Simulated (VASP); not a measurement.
Set up this calculation in VASP 6.6.1, as the native input.

```yaml
Task: work function
Functional: PBE
Potentials_or_basis: VASP PAW PBE potentials, release 64 (Si, H)
Cutoff: 520 eV
k_mesh: 10 × 10 × 1
Occupations: gaussian, width 0.05 eV
Spin: no spin polarisation
Dipole_correction: yes
Further_INCAR_settings: ALGO = Fast; EDIFF = 1e-07
```

The structure of Si8H lies in POSCAR:

```
Si8H                                    
1.0
    3.8668983000      0.0000000000      0.0000000000
   -1.9334491000      3.3488322000      0.0000000000
    0.0000000000      0.0000000000     33.7346125700
  Si              H             
     8     1
Direct
     0.0000000000000000    0.0000000000000000    0.3713706338645282
     0.6666669999999968    0.3333330000000032    0.3939243509888877
     0.6666669999999968    0.3333330000000032    0.4640251588357747
     0.3333330000000032    0.6666669999999968    0.4874041184151362
     0.3333330000000032    0.6666669999999968    0.5577873445381158
     0.0000000000000000    0.0000000000000000    0.5807433159363741
     0.0000000000000000    0.0000000000000000    0.6514832858027023
     0.6666669999999968    0.3333330000000032    0.6700255686613965
     0.0000000000000000    0.0000000000000000    0.3267815429570914
```

The cell was built by a generator and needn't be a form met in nature.

These files were run (other wordings do the same):

INCAR

```
SYSTEM = Si8H
PREC     = Accurate       ! precision mode
ENCUT    = 520            ! plane-wave cutoff, eV
EDIFF    = 1E-7           ! SCF threshold, eV
ISMEAR   = 0              ! smearing method
SIGMA    = 0.05           ! smearing width, eV
LREAL    = .False.        ! projectors in reciprocal space
LASPH    = .True.         ! aspherical terms in the spheres
NELM     = 60             ! most SCF steps
ALGO     = Fast           ! electronic algorithm
ISIF     = 2              ! what is computed and relaxed
LWAVE    = .False.        ! write WAVECAR
LCHARG   = .True.         ! write CHGCAR
LDIPOL   = .True.       
IDIPOL   = 3            
DIPOL    = 0.5 0.5 0.500
GGA      = PE             ! functional
LVHAR    = .True.       
LVACPOTAV= .True.       
KPAR     = 2
```

KPOINTS

```
regular mesh
0
Gamma
  10 10 1
  0 0 0
```

Potentials or basis: VASP PAW PBE potentials, release 64 (Si, H).

The run is started by

```bash
$ cat potpaw_PBE.64/Si/POTCAR potpaw_PBE.64/H/POTCAR > POTCAR
$ mpirun -np 2 vasp_std > vasp.out
```

It gave:

- Band gap on the k mesh: none (metal or under the smearing width)
- Work function of the upper face: 4.60 eV
- Work function of the lower face: 4.37 eV

Wall time 2 min on 2 MPI ranks on Intel(R) Xeon(R) 6975P-C (Granite Rapids), on a shared host, peak memory 0.55 GiB a rank.
